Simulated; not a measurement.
Method: DFT PBE, scalar-relativistic, plane waves, PAW. All cells share a 420 eV cutoff and Γ-centred k meshes spaced at most about 0.3 Å⁻¹ (about 0.25 or finer for metals, 2π included). No spin polarisation.

Each guess is relaxed in cell and atoms at zero pressure, on a coarse mesh first where it starts far from rest and then on a converged one. The steps can't lower the symmetry of the start, but it can rise. Energies are static (0 K, no zero-point motion).

Two unrelaxed guesses for SiGe3:

A.

Space group Cmmm (No. 65). a = 5.912 Å, b = 8.361 Å, c = 2.956 Å, α = 90.00°, β = 90.00°, γ = 90.00°
| atom | site | symmetry | x | y | z |
| --- | --- | --- | --- | --- | --- |
| Si | 2a | mmm | 0.0000 | 0.0000 | 0.0000 |
| Ge | 2b | mmm | 0.5000 | 0.0000 | 0.0000 |
| Ge | 4f | ..2/m | 0.2500 | 0.2500 | 0.5000 |

B.

Space group P4/mmm (No. 123). a = 2.956 Å, b = 2.956 Å, c = 8.361 Å, α = 90.00°, β = 90.00°, γ = 90.00°
```csv
atom,site,symmetry,x,y,z
Si,1c,4/mmm,0.5000,0.5000,0.0000
Ge,2g,4mm,0.0000,0.0000,0.7500
Ge,1d,4/mmm,0.5000,0.5000,0.5000
```

Problem. Where do they end, and which end is lower?

Solution. B ends lower, by 13 meV/atom. A: Cmmm at 18.3 Å³/atom → Cmmm at 18.5 Å³/atom; B: P4/mmm at 18.3 Å³/atom → P4/mmm at 18.4 Å³/atom. Counting Ge atoms around Si (those within 1.25 times the shortest such distance or 1.15 times the sum of covalent radii; the shortest distance is added where it is long for a bond), the end of A has Si 10 from 2.9 Å and the end of B has Si 8 from 2.9 Å. End of A. Conventional cell: a = 5.738 Å, b = 8.890 Å, c = 2.896 Å. Si has 10 Ge at 2.87–3.02 Å and 2 Si at 2.90 Å; Ge on a site of symmetry 2/m has 8 Ge at 2.87–3.02 Å and 4 Si at 3.02 Å; Ge on a site of symmetry mmm is surrounded by 2 Si at 2.87 Å and 10 Ge at 2.90–3.02 Å. End of B. Conventional cell: a = 2.925 Å, c = 8.617 Å. Si is surrounded by 8 Ge at 2.88 Å and 4 Si at 2.93 Å; Ge on a site of symmetry 4mm is surrounded by 4 Si at 2.88 Å and 8 Ge at 2.93–3.09 Å; around Ge on a site of symmetry 4/mmm lie 12 Ge at 2.93–3.09 Å.

Ends held by symmetry can be saddle points. Neither end is the lowest form computed: that has Si and Ge ordered on diamond sites, space group I-42d (No. 122) and lies 0.41 eV/atom below the better end. Even the lowest of the cells shown lies +0.42 eV/atom against the elements. The k mesh leaves some 4 meV/atom of noise in the energy of each metallic cell. Some structure types and database cells were kept out of the candidates from the start, so a known form may be missing.
